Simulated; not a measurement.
Input

```yaml
crystal:
  lattice:
    - [3.7833703043, 0.0, 0.0]
    - [-1.8916851521, 3.2764947954, 0.0]
    - [0.0, 0.0, 6.1090211732]
  atoms:
    - { symbol: La, position: [0.3333333333, 0.6666666667, 0.25] }
    - { symbol: La, position: [0.6666666667, 0.3333333333, 0.75] }
hamiltonian:
  xc: pbe
  pseudopotentials:
    kind: paw
    paw:
      La: "pseudopotentials/La.paw"
basis:
  ecutwfc: 420
  fft_grid_basis: typed
kpoints:
  mp_grid: { grid: [16, 16, 9], shift: [0, 0, 0] }
magnetization:
  spin_polarized: false
scf:
  occupations: { method: fermi_dirac, width: 0.1 }
```

Terminal output

```
Engine: dft, x86_64-unknown-linux-gnu
Pseudopotentials: kind: paw
Pseudopotential: La, paw, valence charge 11, recommended cutoff 420 eV (normal) 
Functional definition: PBE
  parameter kappa = 0.804
  parameter beta = 0.06672455060314922
  exchange = pbe_x(kappa = kappa, mu = beta*pi^2/3)
  correlation = pbe_c(beta = beta)
Crystal: 2 atoms, lattice volume = 75.729 Å³
Basis set: ecut = 420 eV, 1473 PW (Γ)
Bands: 15, of which v1, the nominal top of the filled ones, is band 11 counted from 1 (10 counted from 0)
Symmetry: 24 space group operations
Space group: P63/mmc (ITA 194), of the structure as read, at distance tolerance 4.2e-5 Å
k-points: 150 of 2304
Non-local potential: La, projectors of the file, l = 0: 3, l = 1: 2, l = 2: 2, l = 3: 3
PAW form: soft (Blöchl's): semilocal exchange-correlation on the pseudo side does not see the compensation charge
PAW one-centre angular grid: La, 590 points (default); XC on 64 Gauss nodes
Initial density: superposition of atomic densities (neutral atoms: chi_scale 0, normalization atom), corrected by the library's trained network
Initial wavefunctions: pseudopotential atomic-orbital guess
Functional: x = pbe(κ = 0.804, μ = 0.2195149727645171), c = pbe(β = 0.06672455060314922)
SCF iter   1: F=—  HF=-12500.196445 eV  |F-HF|=—  |Δ(HF+E_count)|=         —  Δρ=2.30e-3  dr2=1.65e-3  ethr=1.77e-3  ⟨swp⟩=5.9  Hψ=12034  notcnv=0
SCF iter   2: F=—  HF=-12500.197370 eV  |F-HF|=—  |Δ(HF+E_count)|=   9.25e-4  Δρ=1.38e-3  dr2=6.69e-4  ethr=7.52e-6  ⟨swp⟩=2.1  Hψ=5070  notcnv=0
SCF iter   3: F=—  HF=-12500.198466 eV  |F-HF|=—  |Δ(HF+E_count)|=   1.10e-3  Δρ=2.01e-4  dr2=2.42e-5  ethr=3.04e-6  ⟨swp⟩=2.0  Hψ=3807  notcnv=0
SCF iter   4: F=—  HF=-12500.198462 eV  |F-HF|=—  |Δ(HF+E_count)|=   4.61e-6  Δρ=4.97e-5  dr2=2.16e-6  ethr=1.10e-7  ⟨swp⟩=2.0  Hψ=4149  notcnv=0
SCF iter   5: F=—  HF=-12500.198462 eV  |F-HF|=—  |Δ(HF+E_count)|=   2.57e-7  Δρ=1.42e-5  dr2=1.79e-7  ethr=9.84e-9  ⟨swp⟩=2.2  Hψ=2768  notcnv=0
SCF iter   6: F=-12500.198462 eV  HF=-12500.198462 eV  |F-HF|=6.26e-10  |Δ(HF+E_count)|=   4.16e-8  Δρ=2.51e-6  dr2=5.57e-9  ethr=4.55e-10  ⟨swp⟩=2.2  Hψ=4583  notcnv=0
SCF 1 converged in 6 iterations: F = -12500.198462 eV  dr2 = 5.57e-9
SCF converged after 6 iterations
Free energy (F): -12500.198462 eV
Harris-Foulkes:  -12500.198462 eV  (|F-HF|=6.26e-10)
Internal energy: -12500.068732 eV  (E = F + TS)
E sigma→0 (E₀):  -12500.133597 eV
Entropy (-TS):   -0.129730 eV (-64.865 meV/atom)
Fermi energy:    10.770072 eV
--- Per-component energies (eV) ---
  E_band       = -96.263817
  E_kinetic    = 385.108269
  E_local      = -681.718684  (includes V_loc(G=0)·N_el)
  E_nonlocal   = 189.446694
  E_hartree    = 215.486981
  E_xc         = -278.098802
  E_vxc        = -294.385277  (∫ρ·V_xc dr)
  E_paw        = -10831.736886  (= ΣΔE_a)
  E_vpaw       = -125.687430  (= ΣTr[D̂ρ^β])
  E_aug_tail   = -0.000000  (compensation charges beyond the density's cutoff)
  E_ewald      = -1498.556303
  E_smearing   = -0.129730  (= −TS)
  E_closure    = -0.000000  (closes the sum)
  Σ components = -12500.198462   (vs F -12500.198462, Δ=0.00e0)
```

Timing: the run behind this (2 atoms in its input) took 13 s (wall time) on one thread (processor not recorded). The program was a development build.
